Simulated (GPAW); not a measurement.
# NiO (P-6m2) in GPAW: further runs

The runs below take NiO through single point, with r2SCAN+U, LDA+U.

Program: GPAW 26.7.0. These are calculated values, not measurements. Logs are shortened: lines on timing, memory, paths and dates and some standing lists are left out, and cuts for length are marked. The log counts tension as positive stress, the text compression.

### 1 The structure

It takes space group P-6m2 (No. 187, hexagonal). The conventional cell has a = 2.783 Å, b = 2.783 Å, c = 2.716 Å, α = 90.00°, β = 90.00°, γ = 120.00°. Ni (site symmetry -6m2) has 6 O at 2.10 Å as nearest neighbours. O (site symmetry -6m2) has 6 Ni at 2.10 Å as nearest neighbours.

Measurements of this composition are mostly on another form, of space group No. 225.

### 2 Single point, r2SCAN+U, collinear spin, ferromagnetic start

run.py

```python
from ase.dft.bandgap import bandgap
from ase.io import read, write
from ase.units import Bohr, GPa
from gpaw import GPAW, PW
from gpaw.elf import elf_from_dft_calculation

atoms = read('NiO.xyz')
atoms.set_initial_magnetic_moments([4.0, 0.0])

calc = GPAW(mode=PW(800),
            xc='MGGA_X_R2SCAN+MGGA_C_R2SCAN',
            kpts={'size': (8, 8, 7), 'gamma': True},
            occupations={'name': 'methfessel-paxton', 'order': 0, 'width': 0.05, 'fixmagmom': True},
            setups={'Ni': ':d,2.0'},
            nbands=22,
            convergence={'density': 1e-05, 'energy': 1e-05},
            maxiter=150,
            txt='gpaw.txt')
atoms.calc = calc
energy = atoms.get_potential_energy()
forces = atoms.get_forces()
stress = atoms.get_stress()
calc.write('gs.gpw')
write('result.traj', atoms)
print(f'Energy: {energy:.6f} eV')
print('Forces (eV/A):')
print(forces.round(4))
print('Stress (GPa):', (stress / GPa).round(3))
print('Moments:', calc.get_magnetic_moments().round(3))
print('Fermi levels:', calc.get_fermi_levels().round(4), 'eV')

# fields on the real-space grid
write('density.cube', atoms, data=calc.get_pseudo_density() * Bohr**3)
write('potential.cube', atoms, data=calc.get_electrostatic_potential())
write('spin.cube', atoms, data=(calc.get_pseudo_density(spin=0) - calc.get_pseudo_density(spin=1)) * Bohr**3)
write('elf.cube', atoms, data=elf_from_dft_calculation(calc).data)
```

NiO.xyz

```xyz
2
Lattice="2.7830607868 0.0000000000 0.0000000000 -1.3915303934 2.4102013417 0.0000000000 0.0000000000 0.0000000000 2.7161294400" Properties=species:S:1:pos:R:3 pbc="T T T"
Ni     0.0000000000      0.0000000000      0.0000000000
O      1.3915303935      0.8034004472      1.3580647200
```

Potentials or basis: GPAW PAW data sets (gpaw-data 1.2.1), pw.

The run is started by

```console
$ OMP_NUM_THREADS=1 python run.py
```

gpaw.txt:

```text
__  _  _
 | _ |_)|_||  |
 |__||  | ||/\| - 26.7.0

Input parameters:
  mode=PW(ecut=800.0),
  convergence={'density': 1e-05, 'energy': 1e-05},
  kpts=MonkhorstPack(size=(8, 8, 7), gamma=True),
  maxiter=150,
  nbands=22,
  occupations=Occupations(name='methfessel-paxton', order=0, width=0.05, fixmagmom=True),
  setups={'Ni': ':d,2.0'},
  xc=XC(name='MGGA_X_R2SCAN+MGGA_C_R2SCAN')

Diagonalizing LCAO Hamiltonian
Converting LCAO to pw mode

           O

       Ni

Atoms  # Å, Bohr magnetons
|   | symbol |        x |        y |        z |    initial magnetic moments |
|---|--------|----------|----------|----------|-----------------------------|
| 0 |     Ni | 0.000000 | 0.000000 | 0.000000 | ( 0.0000,  0.0000,  4.0000) |
| 1 |      O | 1.391530 | 0.803400 | 1.358065 | ( 0.0000,  0.0000,  0.0000) |

Unit cell  # Å
| periodic |         x |        y |        z |  lengths |     angles |
|----------|-----------|----------|----------|----------|------------|
|      yes |  2.783061 | 0.000000 | 0.000000 | 2.783061 |  90.000000 |
|      yes | -1.391530 | 2.410201 | 0.000000 | 2.783061 |  90.000000 |
|      yes |  0.000000 | 0.000000 | 2.716129 | 2.716129 | 120.000000 |

Number of symmetries: 12
Symmetry operations  # r_c * U_cc + t_c -> r_c
|    | kind |            matrix            |
|----|------|------------------------------|
|  0 |  σ   |  1, 1, 0,  0,-1, 0,  0, 0, 1 |
|  1 |  C2  |  1, 1, 0,  0,-1, 0,  0, 0,-1 |
|  2 |  E   |  1, 0, 0,  0, 1, 0,  0, 0, 1 |
|  3 |  σ   |  1, 0, 0,  0, 1, 0,  0, 0,-1 |
|  4 |  C3  |  0, 1, 0, -1,-1, 0,  0, 0, 1 |
|  5 |  S3  |  0, 1, 0, -1,-1, 0,  0, 0,-1 |
|  6 |  σ   |  0,-1, 0, -1, 0, 0,  0, 0, 1 |
|  7 |  C2  |  0,-1, 0, -1, 0, 0,  0, 0,-1 |
|  8 |  σ   | -1, 0, 0,  1, 1, 0,  0, 0, 1 |
|  9 |  C2  | -1, 0, 0,  1, 1, 0,  0, 0,-1 |
| 10 |  C3  | -1,-1, 0,  1, 0, 0,  0, 0, 1 |
| 11 |  S3  | -1,-1, 0,  1, 0, 0,  0, 0,-1 |

BZ-sampling:
  Number of BZ points: 448
  Number of IBZ points: 40

  Monkhorst-Pack size: [8, 8, 7]
  Monkhorst-Pack shift: [0.0625, 0.0625, 0.0]

K-points  # in reciprocal-cell coordinates
|     |                                coordinates |     weight |
|-----|--------------------------------------------|------------|
|   0 | (  0.00000000,   0.00000000,   0.00000000) | 0.00223214 |
|   1 | (  0.00000000,   0.00000000,   0.14285714) | 0.00446429 |
|   2 | (  0.00000000,   0.00000000,   0.28571429) | 0.00446429 |
|   3 | (  0.00000000,   0.00000000,   0.42857143) | 0.00446429 |
|   4 | (  0.12500000,   0.00000000,   0.00000000) | 0.01339286 |
|   5 | (  0.12500000,   0.00000000,   0.14285714) | 0.02678571 |
|   6 | (  0.12500000,   0.00000000,   0.28571429) | 0.02678571 |
|   7 | (  0.12500000,   0.00000000,   0.42857143) | 0.02678571 |
|   8 | (  0.25000000,  -0.12500000,   0.00000000) | 0.01339286 |
|   9 | (  0.25000000,  -0.12500000,   0.14285714) | 0.02678571 |
| ... |                                            |            |
|  39 | (  0.50000000,   0.50000000,   0.42857143) | 0.01339286 |

Plane wave coefficients: 949
Cutoff: 800.0 eV

Spin-components: 2 (collinear spins)
Bands:           22
Projectors:      11
Spin-degeneracy: 1
Datatype:        complex128

Parallelization:
  kpt:    1
  domain: 1
  band:   1

Density:
  Valence electrons: 22.0
  Components: 2
  Grid points: [20 20 18]
  Charge: 0.0  # |e|

Potential:
  Grid points: [20 20 18]

species:
  Ni:
    name:    Nickel
    Z:       28.0
    valence: 16
    core:    12
    charge:  0.0  # [|e|]
    Hubbard: {U: 2.0,  # eV
              l: 2,
              scale: True}
    compensation charges:
      type: gauss
      rc: 0.36  # [Å]
      lmax: 2
    cutoffs:
      filter: 2.14  # [Å]
      core: 1.98  # [Å]
    projectors
    | kind |    occ | energy [eV] | rcut [Å] |
    |------|--------|-------------|----------|
    |   4s |  2.000 |      -5.642 |    1.164 |
    |   3p |  6.000 |     -71.394 |    1.207 |
    |   4p |  0.000 |      -1.226 |    1.207 |
    |   3d |  8.000 |      -8.875 |    1.138 |
    |    s |        |      21.570 |    1.164 |
    |    d |        |      18.337 |    1.138 |

    Using partial waves for Ni as LCAO basis

  O:
    name:    Oxygen
    Z:       8.0
    valence: 6
    core:    2
    charge:  0.0  # [|e|]
    compensation charges:
      type: gauss
      rc: 0.21  # [Å]
      lmax: 2
    cutoffs:
      filter: 1.17  # [Å]
      core: 0.83  # [Å]
    projectors
    | kind |    occ | energy [eV] | rcut [Å] |
    |------|--------|-------------|----------|
    |   2s |  2.000 |     -23.961 |    0.688 |
    |   2p |  4.000 |      -9.029 |    0.598 |
    |    s |        |       3.251 |    0.688 |
    |    p |        |      18.182 |    0.598 |
    |    d |        |       0.000 |    0.619 |

    Using partial waves for O as LCAO basis

Reference energy: -43408.850748  # eV

eigensolver:
  PPCG
  Converge bands: occupied
  niter=2

density mixing:
  MSR1-Mixer
  Pratt-step length: 0.05
  Maximum mixing coefficient: 0.75
  Old densities: 10
  SVD Regularization: 0.005
  Good broyden scale: 1.0
  Trust region scale: 1.0
  Backstep threshold: 4.0
  History deletion threshold: 6.0
  Fourier metric: weight=20.0, sigma=0.015

occupation numbers:
  Fixed magnetic moment: 4.000
  Methfessel-Paxton:
    width: 0.0500  # eV
    order: 0

poisson solver:
  ecut: 6400.0  # eV

xc functional:
  name: MGGA_X_R2SCAN+MGGA_C_R2SCAN with 2 nearest neighbor stencil

convergence criteria:
- Maximum integral of absolute [dens]ity change: 1e-05 electrons / valence electron
- Maximum [total energy] change in last 3 cyles: 1e-05 eV / valence electron
- Maximum integral of absolute [eigenst]ate change: 4e-08 eV^2 / valence electron
maximum number of iterations: 150

SCF iterations
|iter     | |      energy | eigst |  dens |  magmom |
|---------|-|-------------|-------|-------|---------|
|iter:   1| |  -37.470006 | +0.37 |       |  +3.8763|
|iter:   2| |  -24.990520 | -1.07 | -0.31 |  +3.8825|
|iter:   3| |  -21.515300 | -0.79 | -0.37 |  +3.9418|
|iter:   4| |  -12.412552 | -1.17 | -0.63 |  +3.9552|
|iter:   5| |  -12.625343 | -2.11 | -1.09 |  +3.9720|
|iter:   6| |  -12.804258 | -2.64 | -1.42 |  +3.9854|
|iter:   7| |  -13.044013 | -2.39 | -1.45 |  +4.0059|
|iter:   8| |  -13.081013 | -3.61 | -1.90 |  +4.0042|
|iter:   9| |  -13.131677 | -3.82 | -2.21 |  +4.0003|
|iter:  10| |  -13.145082 | -3.60 | -2.11 |  +3.9991|
|iter:  11| |  -13.145730 | -4.77 | -2.70 |  +3.9996|
|iter:  12| |  -13.146210 | -5.27 | -3.13 |  +3.9999|
|iter:  13| |  -13.146206 | -6.67 | -3.93 |  +4.0000|
|iter:  14| |  -13.146207c| -7.79c| -4.30 |  +4.0000|
|iter:  15| |  -13.146206c| -7.59c| -4.76 |  +4.0000|
|iter:  16| |  -13.146207c| -7.87c| -4.95 |  +4.0000|
|iter:  17| |  -13.146207c| -9.24c| -6.13c|  +4.0000|

Converged in 17 steps
Energy contributions relative to reference atoms: (reference = -43408.850748)

Energy contributions:
  Kinetic:          34.860099
  Coulomb:         -25.288695
  Zero:              0.236381
  External:          0.000000
  Xc:              -22.952974
  Entropy:          -0.002036
  Spinorbit:         0.000000
  ----------------------------
  Free energy:     -13.147225
  Extrapolated:    -13.146207

dipole moment: (-2.358407, -5.483673, -5.785633)  # |e|*Ang

Total magnetic moment: (0.000000, 0.000000, 4.000000)

Local magnetic moments
|        x |        y |        z |
|----------|----------|----------|
| 0.000000 | 0.000000 | 2.569287 |  # Ni   0
| 0.000000 | 0.000000 | 0.776806 |  # O    1

Fermi levels: 15.070, 5.945
Eigenvalues  # (at kpt = [0.000, 0.000, 0.000])
| band index |      eig [eV] | occ [0-1] |      eig [eV] | occ [0-1] |
|------------|---------------|-----------|---------------|-----------|
|          0 |       -62.899 |     1.000 |       -58.853 |     1.000 |
|        ... |               |           |               |           |
|          3 |       -14.466 |     1.000 |       -12.535 |     1.000 |
|          4 |         0.450 |     1.000 |         2.135 |     1.000 |
|          5 |         0.453 |     1.000 |         3.590 |     1.000 |
|          6 |         0.521 |     1.000 |         3.626 |     1.000 |
|          7 |         0.875 |     1.000 |         5.525 |     1.000 |
|          8 |         0.875 |     1.000 |         7.579 |     0.000 |
|          9 |         3.287 |     1.000 |         7.579 |     0.000 |
|         10 |         5.075 |     1.000 |         8.082 |     0.000 |
|         11 |         5.075 |     1.000 |         8.104 |     0.000 |
|         12 |         7.639 |     1.000 |        10.665 |     0.000 |
|         13 |        22.869 |     0.000 |        23.480 |     0.000 |
|         14 |        24.616 |     0.000 |        25.930 |     0.000 |
|         15 |        24.617 |     0.000 |        25.931 |     0.000 |
|         16 |        26.618 |     0.000 |        29.119 |     0.000 |
|         17 |        28.829 |     0.000 |        30.619 |     0.000 |
|        ... |               |           |               |           |
|         21 |        40.525 |     0.000 |        41.103 |     0.000 |

No gap
No difference between direct/indirect transitions

Forces  # eV/Ang
|        x |       y |       z |
|----------|---------|---------|
|  0.00000 | 0.00000 | 0.00000 |  # Ni   0
| -0.00000 | 0.00000 | 0.00000 |  # O    1

Stress tensor  # eV/Ang^3
|         x |         y |         z |
|-----------|-----------|-----------|
| -0.260149 | -0.000000 |  0.000000 |
| -0.000000 | -0.260149 |  0.000000 |
|  0.000000 |  0.000000 | -0.478910 |

# Writing to gs.gpw (mode='')
```

Run time: 1.8 min. Hardware: 1 thread of Arm Neoverse V2, shared host; peak memory 0.26 GiB.

Results:

- Free energy: -13.1472 eV
- Pressure: 53.4 GPa
- Net moment: 4.00 μB per cell
- Site moments: Ni +2.57; O +0.78 μB

Caveat: the gap line of the log is wrong at fixed moment; the stock nickel data set gives pressures a few GPa off other programs; the pressure on the cell as given is tens of GPa; the PAW data sets were made with another functional, which shifts forces and pressure a little; the total moment is fixed, so each spin has its own Fermi level; a cell with one magnetic atom can't hold antiferromagnetic order, which such compounds often take. The state reached can hang on the start; a lower one may exist.

### 3 Single point, r2SCAN+U, collinear spin, zero start

run.py

```python
from ase import Atoms
from ase.dft.bandgap import bandgap
from ase.io import write
from ase.units import GPa
from gpaw import GPAW, PW

atoms = Atoms(['Ni', 'O'],
              cell=[[2.7830607868, 0.0, 0.0],
                    [-1.3915303934, 2.4102013417, 0.0],
                    [0.0, 0.0, 2.71612944]],
              scaled_positions=[[0.0, 0.0, 0.0],
                                [0.6666666667, 0.3333333333, 0.5]],
              pbc=True)
atoms.set_initial_magnetic_moments([0.0, 0.0])

calc = GPAW(mode=PW(800),
            xc='MGGA_X_R2SCAN+MGGA_C_R2SCAN',
            kpts={'size': (8, 8, 7), 'gamma': True},
            occupations={'name': 'methfessel-paxton', 'order': 0, 'width': 0.05},
            setups={'Ni': ':d,3.0'},
            spinpol=True,
            nbands=22,
            convergence={'density': 1e-05, 'energy': 1e-05},
            maxiter=150,
            txt='gpaw.txt')
atoms.calc = calc
energy = atoms.get_potential_energy()
forces = atoms.get_forces()
stress = atoms.get_stress()
calc.write('gs.gpw')
write('result.traj', atoms)
print(f'Energy: {energy:.6f} eV')
print('Forces (eV/A):')
print(forces.round(4))
print('Stress (GPa):', (stress / GPa).round(3))
print('Moments:', calc.get_magnetic_moments().round(3))
print('Fermi level:', round(calc.get_fermi_level(), 4), 'eV')
print(f'Gap: {bandgap(calc)[0]:.4f} eV, direct: {bandgap(calc, direct=True)[0]:.4f} eV')
```

Potentials or basis: GPAW PAW data sets (gpaw-data 1.2.1), pw.

The run is started by

```console
$ OMP_NUM_THREADS=1 python run.py
```

Wall time 1.8 min (1 thread of Arm Neoverse V2, shared host); peak memory 0.26 GiB.

Results (log left out):

* Free energy: -17.9103 eV
* Pressure: -5.7 GPa
* Band gap on the k mesh: none (metal or under the smearing width)
* Net moment: 0.00 μB per cell

Stress tensor (GPa, compression positive):
```
-4.34  0.00  0.00
 0.00 -4.34  0.00
 0.00  0.00 -8.31
```

Levels at points of the mesh, in eV from the Fermi level:
Spin up:
```tsv
k point	band 7	band 8	band 9	band 10	band 11	band 12	band 13	band 14	band 15	band 16
(0.00, 0.00, 0.00)	-4.00	-3.57	-0.81	-0.81	-0.20	-0.19	1.98	16.10	18.14	18.14
(0.50, 0.50, 0.00)	-3.83	-3.49	-1.29	-0.99	-0.97	0.87	6.99	10.27	16.47	19.15
```
Spin down:
| k point | band 9 | band 10 | band 11 | band 12 | band 13 | band 14 |
| --- | --- | --- | --- | --- | --- | --- |
| (0.00, 0.00, 0.00) | -0.81 | -0.81 | -0.20 | -0.19 | 1.98 | 16.10 |
| (0.50, 0.50, 0.00) | -1.29 | -0.99 | -0.97 | 0.87 | 6.99 | 10.27 |

Caveat: the stock nickel data set gives pressures a few GPa off other programs; the run has no moments, though such compounds are often magnetic; a magnetic state may lie lower; the PAW data sets were made with another functional, which shifts forces and pressure a little.

### 4 Single point, LDA+U, collinear spin, zero start

Changes to run.py since step 3:

```diff
@@ -3,4 +3,5 @@
 from ase.io import write
-from ase.units import GPa
+from ase.units import Bohr, GPa
 from gpaw import GPAW, PW
+from gpaw.elf import elf_from_dft_calculation
 
@@ -16,6 +17,6 @@
 calc = GPAW(mode=PW(800),
-            xc='MGGA_X_R2SCAN+MGGA_C_R2SCAN',
+            xc='LDA',
             kpts={'size': (8, 8, 7), 'gamma': True},
             occupations={'name': 'methfessel-paxton', 'order': 0, 'width': 0.05},
-            setups={'Ni': ':d,3.0'},
+            setups={'Ni': ':d,7.0'},
             spinpol=True,
@@ -38 +39,7 @@
 print(f'Gap: {bandgap(calc)[0]:.4f} eV, direct: {bandgap(calc, direct=True)[0]:.4f} eV')
+
+# fields on the real-space grid
+write('density.cube', atoms, data=calc.get_pseudo_density() * Bohr**3)
+write('potential.cube', atoms, data=calc.get_electrostatic_potential())
+write('spin.cube', atoms, data=(calc.get_pseudo_density(spin=0) - calc.get_pseudo_density(spin=1)) * Bohr**3)
+write('elf.cube', atoms, data=elf_from_dft_calculation(calc).data)
```

Potentials or basis: the program's PAW data sets (release 1.2.1) made for this functional, pw.

The run is started by

```console
$ OMP_NUM_THREADS=1 python run.py
```

It took 30 s on 1 thread of Arm Neoverse V2, shared host; peak memory 0.16 GiB.

It converged, with:

| Property | Result |
| --- | --- |
| Free energy | -11.0576 eV |
| Pressure | -20.0 GPa |
| Band gap on the k mesh | none (metal or under the smearing width) |
| Net moment | 0.00 μB per cell |

Stress tensor (GPa, compression positive):
```
-17.70   0.00   0.00
  0.00 -17.70   0.00
  0.00   0.00 -24.51
```

Levels at points of the mesh, in eV from the Fermi level:
Spin up:
```
           k point  band 9  band 10  band 11  band 12  band 13  band 14
(0.00, 0.00, 0.00)   -0.80    -0.80    -0.37    -0.37     1.95    15.24
(0.50, 0.50, 0.00)   -1.87    -1.61    -0.97     0.96     6.74     9.81
```
Spin down:
```csv
k point,band 7,band 8,band 9,band 10,band 11,band 12,band 13,band 14,band 15,band 16
"(0.00, 0.00, 0.00)",-4.52,-3.11,-0.80,-0.80,-0.37,-0.37,1.95,15.24,17.52,17.52
"(0.50, 0.50, 0.00)",-4.18,-3.45,-1.87,-1.61,-0.97,0.96,6.74,9.81,15.63,18.48
```

Caveat: the stock nickel data set gives pressures a few GPa off other programs; the run has no moments, though such compounds are often magnetic; a magnetic state may lie lower.

### 5 Overview

| level | potentials or basis | spin | U | fixed moment (μB) | gap on the mesh (eV) | pressure (GPa) | moment (μB) |
| --- | --- | --- | --- | --- | --- | --- | --- |
| r2SCAN+U | GPAW PAW data sets (gpaw-data 1.2.1), pw | collinear, ferromagnetic start | Ni d U = 2 eV | 4.0 | - | 53.4 | 4.00 |
| r2SCAN+U | GPAW PAW data sets (gpaw-data 1.2.1), pw | collinear, zero start | Ni d U = 3 eV | - | none | -5.7 | 0.00 |
| LDA+U | the program's PAW data sets (release 1.2.1) made for this functional, pw | collinear, zero start | Ni d U = 7 eV | - | none | -20.0 | 0.00 |

Alike in all rows: task single point; cell as given; k mesh 8 × 8 × 7; cutoff (eV) 800; smearing gaussian 0.05 eV.

Caveats: the stock nickel data set gives pressures a few GPa off other programs; the PAW data sets were made with another functional, which shifts forces and pressure a little (some runs); the run has no moments, though such compounds are often magnetic (some runs); a magnetic state may lie lower (some runs); the pressure on the cell as given is tens of GPa (some runs); the total moment is fixed, so each spin has its own Fermi level (some runs); a cell with one magnetic atom can't hold antiferromagnetic order, which such compounds often take (some runs).

Absolute energies hang on the potentials; compare differences alone.
